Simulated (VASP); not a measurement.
## Input and output of a VASP r²SCAN single-point calculation on BaO (strained rocksalt)

INCAR

```
ALGO = Normal
EDIFF = 1E-7
ISMEAR = 0
LREAL = .FALSE.
LASPH = .TRUE.
PREC = Accurate
NBANDS = 15
IBRION = -1
METAGGA = R2SCAN
SIGMA = 0.01
ISIF = 2
ENCUT = 520
NELM = 120
NSW = 0
LWAVE = .FALSE.
LCHARG = .FALSE.
```

KPOINTS

```
KPOINTS created by Atomic Simulation Environment
0
Gamma
8 8 8
0 0 0
```

KPOINTS_OPT

```
special points
7
Reciprocal
0.0000000000 0.0000000000 0.0000000000 1
0.5000000000 0.0000000000 0.5000000000 1
0.6250000000 0.2500000000 0.6250000000 1
0.3750000000 0.3750000000 0.7500000000 1
0.5000000000 0.5000000000 0.5000000000 1
0.5000000000 0.2500000000 0.7500000000 1
0.0000000000 0.5000000000 0.5000000000 1
```

POSCAR

```
Ba O
 1.0000000000000000
    -0.1047385330000000    2.7503624289999999    2.7503624289999999
     2.7503624289999999   -0.1047385330000000    2.7503624289999999
     2.7503624289999999    2.7503624289999999   -0.1047385330000000
 Ba  O
   1   1
Cartesian
  0.0000000000000000  0.0000000000000000  0.0000000000000000
  2.6979931625000000  2.6979931625000000  2.6979931625000000
```

VASP ran with the recommended PBE PAW datasets (16 valence electrons in the cell).

Command

```
mpirun -np 1 vasp_std
```

OSZICAR

```
N       E                     dE             d eps       ncg     rms          rms(c)
DAV:   1     0.525063533687E+02    0.52506E+02   -0.79470E+03  1950   0.101E+03
DAV:   2    -0.410748499811E+02   -0.93581E+02   -0.82386E+02  2770   0.205E+02
DAV:   3    -0.452440460717E+02   -0.41692E+01   -0.41399E+01  2472   0.437E+01
DAV:   4    -0.452872923255E+02   -0.43246E-01   -0.43239E-01  2363   0.468E+00
DAV:   5    -0.452880351074E+02   -0.74278E-03   -0.74278E-03  2400   0.533E-01    0.878E+00
DAV:   6    -0.376684342027E+02    0.76196E+01   -0.54930E+00  2195   0.188E+01    0.403E+00
DAV:   7    -0.378062092967E+02   -0.13778E+00   -0.19538E-01  2272   0.390E+00    0.222E+00
DAV:   8    -0.378077030386E+02   -0.14937E-02   -0.12647E-01  1992   0.351E+00    0.417E-01
DAV:   9    -0.378073036457E+02    0.39939E-03   -0.12684E-02  2645   0.823E-01    0.188E-01
DAV:  10    -0.378086420769E+02   -0.13384E-02   -0.50651E-03  2069   0.664E-01    0.225E-01
DAV:  11    -0.378074942266E+02    0.11479E-02   -0.25861E-03  2153   0.384E-01    0.160E-02
DAV:  12    -0.378074957317E+02   -0.15051E-05   -0.14175E-04  2083   0.105E-01    0.345E-02
DAV:  13    -0.378074735732E+02    0.22158E-04   -0.33825E-05  2412   0.483E-02    0.380E-03
DAV:  14    -0.378074741167E+02   -0.54347E-06   -0.26745E-06  2085   0.132E-02    0.566E-03
DAV:  15    -0.378074741077E+02    0.89742E-08   -0.71510E-08  1743   0.211E-03
   1 F= -.37807474E+02 E0= -.37807474E+02  d E =-.170397E-20
       N       E                     dE             ncg
DAV:   1     0.910549840004E+03   -0.39591E+04      210
DAV:   2     0.322877079137E+03   -0.58767E+03      280
DAV:   3     0.298077466922E+03   -0.24800E+02      298
DAV:   4     0.297867892507E+03   -0.20957E+00      252
DAV:   5     0.297863085566E+03   -0.48069E-02      260
DAV:   6     0.297863032248E+03   -0.53317E-04      259
DAV:   7     0.297863030992E+03   -0.12562E-05      253
DAV:   8     0.297863030960E+03   -0.31991E-07      219
```

From OUTCAR

```
k-points           NKPTS =     65   k-points in BZ     NKDIM =     65   number of bands    NBANDS=     15

   NELECT =      16.0000    total number of electrons

   dimension x,y,z NGX =    30 NGY =   30 NGZ =   30
   dimension x,y,z NGXF=    60 NGYF=   60 NGZF=   60

  energy-cutoff  :      520.00
  volume of cell :       43.99
      direct lattice vectors                 reciprocal lattice vectors
    -0.104738533  2.750362429  2.750362429    -0.171725897  0.178524414  0.178524414
     2.750362429 -0.104738533  2.750362429     0.178524414 -0.171725897  0.178524414
     2.750362429  2.750362429 -0.104738533     0.178524414  0.178524414 -0.171725897

 k-points in reciprocal lattice and weights: KPOINTS created by Atomic Simulation Env
   0.00000000  0.00000000  0.00000000       0.002
   0.12500000  0.00000000  0.00000000       0.012
   0.25000000  0.00000000  0.00000000       0.012
   0.37500000  0.00000000  0.00000000       0.012
   0.50000000  0.00000000  0.00000000       0.006
   0.12500000  0.12500000  0.00000000       0.012
   0.25000000  0.12500000  0.00000000       0.023
   0.37500000  0.12500000  0.00000000       0.023
   ...

 E-fermi :   1.4734

 k-point     1 :       0.0000    0.0000    0.0000
  band No.  band energies     occupation
      1     -25.2860      2.00000
      2     -14.4601      2.00000
      3      -9.4453      2.00000
      4      -9.4453      2.00000
      5      -9.3906      2.00000
      6       1.1296      2.00000
      7       1.1296      2.00000
      8       1.1808      2.00000
      9       5.3698      0.00000
     10       6.3016      0.00000
     11       6.3016      0.00000
     12       7.0423      0.00000
     13       8.9400      0.00000
     14       8.9400      0.00000
     15      11.7899      0.00000

 k-point     2 :       0.1250    0.0000    0.0000
  band No.  band energies     occupation
      1     -25.2548      2.00000
      2     -14.5499      2.00000
      3      -9.4726      2.00000
      4      -9.4535      2.00000
      5      -9.4167      2.00000
      6       0.8301      2.00000
      7       0.9381      2.00000
      8       1.0140      2.00000
      9       5.9325      0.00000
     10       6.3187      0.00000
     11       6.5597      0.00000
     12       7.2642      0.00000
     13       9.3054      0.00000
     14       9.3174      0.00000
     15      12.6735      0.00000

 k-point     3 :       0.2500    0.0000    0.0000
  band No.  band energies     occupation
      1     -25.1779      2.00000
      2     -14.7675      2.00000
      3      -9.5699      2.00000
      4      -9.4726      2.00000
      5      -9.4413      2.00000
      6       0.2455      2.00000
      7       0.5251      2.00000
      8       0.6646      2.00000
      9       6.2118      0.00000
     10       7.2545      0.00000
     11       7.5155      0.00000
     12       8.0108      0.00000
     13      10.2508      0.00000
     14      10.2553      0.00000
     15      14.5979      0.00000

 k-point     4 :       0.3750    0.0000    0.0000
  band No.  band energies     occupation
      1     -25.0987      2.00000
      2     -14.9862      2.00000
      3      -9.6667      2.00000
      4      -9.4910      2.00000
      5      -9.4575      2.00000
      6      -0.2280      2.00000
      7       0.1633      2.00000
      8       0.3583      2.00000
      9       6.4483      0.00000
     10       8.0932      0.00000
     11       8.8739      0.00000
     12       9.1492      0.00000
     13      11.4136      0.00000
     14      11.4850      0.00000
     15      15.4641      0.00000

 k-point     5 :       0.5000    0.0000    0.0000
  band No.  band energies     occupation
      1     -25.0652      2.00000
      2     -15.0771      2.00000
      3      -9.7046      2.00000
      4      -9.4984      2.00000
      5      -9.4639      2.00000
      6      -0.4041      2.00000
      7       0.0249      2.00000
      8       0.2410      2.00000
      9       6.6095      0.00000
     10       8.5009      0.00000
     11       9.3136      0.00000
     12       9.8740      0.00000
     13      12.2060      0.00000
     14      12.3280      0.00000
     15      15.1133      0.00000

 k-point     6 :       0.1250    0.1250    0.0000
  band No.  band energies     occupation
      1     -25.2423      2.00000
      2     -14.5621      2.00000
      3      -9.5320      2.00000
      4      -9.4841      2.00000
      5      -9.4095      2.00000
      6       0.5195      2.00000
      7       1.1036      2.00000
      8       1.1381      2.00000
      9       5.8109      0.00000
     10       6.0988      0.00000
     11       6.9357      0.00000
     12       7.4106      0.00000
     13       9.1489      0.00000
     14       9.6745      0.00000
     15      13.0331      0.00000

 k-point     7 :       0.2500    0.1250    0.0000
  band No.  band energies     occupation
      1     -25.1796      2.00000
      2     -14.7025      2.00000
      3      -9.6300      2.00000
      4      -9.5491      2.00000
      5      -9.4728      2.00000
      6       0.1666      2.00000
      7       0.8509      2.00000
      8       0.9867      2.00000
      9       5.5854      0.00000
     10       6.9294      0.00000
     11       7.6453      0.00000
     12       8.1973      0.00000
     13       9.7235      0.00000
     14      10.4310      0.00000
     15      14.6391      0.00000

 k-point     8 :       0.3750    0.1250    0.0000
  band No.  band energies     occupation
      1     -25.1016      2.00000
      2     -14.8916      2.00000
      3      -9.7417      2.00000
      4      -9.5933      2.00000
      5      -9.5458      2.00000
      6      -0.0190      2.00000
      7       0.4061      2.00000
      8       0.6628      2.00000
      9       5.8471      0.00000
     10       7.7561      0.00000
     11       8.7462      0.00000
     12       9.2005      0.00000
     13      10.9393      0.00000
     14      11.3094      0.00000
     15      15.7405      0.00000

 k-point     9 :       0.5000    0.1250    0.0000
  band No.  band energies     occupation
      1     -25.0545      2.00000
      2     -15.0144      2.00000
      3      -9.8392      2.00000
      4      -9.6124      2.00000
      5      -9.5349      2.00000
      6      -0.1302      2.00000
      7       0.2166      2.00000
      8       0.3912      2.00000
      9       6.4113      0.00000
     10       7.9719      0.00000
     11       9.3031      0.00000
     12      10.0293      0.00000
     13      12.0691      0.00000
     14      12.3309      0.00000
     15      14.9217      0.00000

 k-point    10 :      -0.3750    0.1250    0.0000
  band No.  band energies     occupation
      1     -25.0679      2.00000
      2     -14.9962      2.00000
      3      -9.8625      2.00000
      4      -9.5656      2.00000
      5      -9.4872      2.00000
      6      -0.1885      2.00000
      7       0.2372      2.00000
      8       0.4995      2.00000
      9       6.6063      0.00000
     10       7.8556      0.00000
     11       8.8434      0.00000
     12       9.6982      0.00000
     13      11.7975      0.00000
     14      12.3876      0.00000
     15      14.6158      0.00000

 k-point    11 :      -0.2500    0.1250   -0.0000
  band No.  band energies     occupation
      1     -25.1333      2.00000
      2     -14.8519      2.00000
      3      -9.7729      2.00000
      4      -9.4890      2.00000
      5      -9.4395      2.00000
      6      -0.0024      2.00000
      7       0.3588      2.00000
      8       0.8560      2.00000
      9       6.2746      0.00000
     10       7.4643      0.00000
     11       7.8576      0.00000
     12       8.6565      0.00000
     13      10.9508      0.00000
     14      10.9608      0.00000
     15      15.4583      0.00000

 k-point    12 :      -0.1250    0.1250    0.0000
  band No.  band energies     occupation
      1     -25.2104      2.00000
      2     -14.6688      2.00000
      3      -9.6062      2.00000
      4      -9.4399      2.00000
      5      -9.4149      2.00000
      6       0.3960      2.00000
      7       0.6584      2.00000
      8       1.0732      2.00000
      9       6.1066      0.00000
     10       6.5697      0.00000
     11       7.0729      0.00000
     12       7.8094      0.00000
     13       9.7342      0.00000
     14      10.0321      0.00000
     15      13.8121      0.00000

 k-point    13 :       0.2500    0.2500    0.0000
  band No.  band energies     occupation
      1     -25.1374      2.00000
      2     -14.6997      2.00000
      3      -9.7478      2.00000
      4      -9.7347      2.00000
      5      -9.6074      2.00000
      6       0.1790      2.00000
      7       1.1233      2.00000
      8       1.1500      2.00000
      9       4.8335      0.00000
     10       7.0871      0.00000
     11       8.5460      0.00000
     12       8.8511      0.00000
     13       9.7128      0.00000
     14      10.7203      0.00000
     15      15.7832      0.00000

 ...

  Total       -0.2570489     -0.2570489     -0.2570489      0.3314141      0.3314141      0.3314141
  in kB       -9.3629460     -9.3629460     -9.3629460     12.0716810     12.0716810     12.0716810
  external PRESSURE =      -9.3629460 kB  Pullay stress =       0.0000000 kB

 POSITION                                       TOTAL-FORCE (eV/Angst)
 -----------------------------------------------------------------------------------
      0.00000      0.00000      0.00000         0.000000     -0.000000      0.000000
      2.69799      2.69799      2.69799        -0.000000      0.000000     -0.000000
 -----------------------------------------------------------------------------------
    total drift:                                0.000000      0.000000      0.000000

  FREE ENERGIE OF THE ION-ELECTRON SYSTEM (eV)
  ---------------------------------------------------
  free  energy   TOTEN  =       -37.8074741077 eV

  energy  without entropy=      -37.8074741077  energy(sigma->0) =      -37.80747411
```

| Item | Value |
| --- | --- |
| gap between bands v and c | 2.42 eV |
| least direct gap | 2.42 eV |
| pressure | -0.9 GPa |

Band v is the last that the valence electrons fill when counted band by band, and c is the next.

The run took about 2.2 min on one core of a shared host (Intel Xeon Platinum 8488C) and held 0.21 GiB at most.
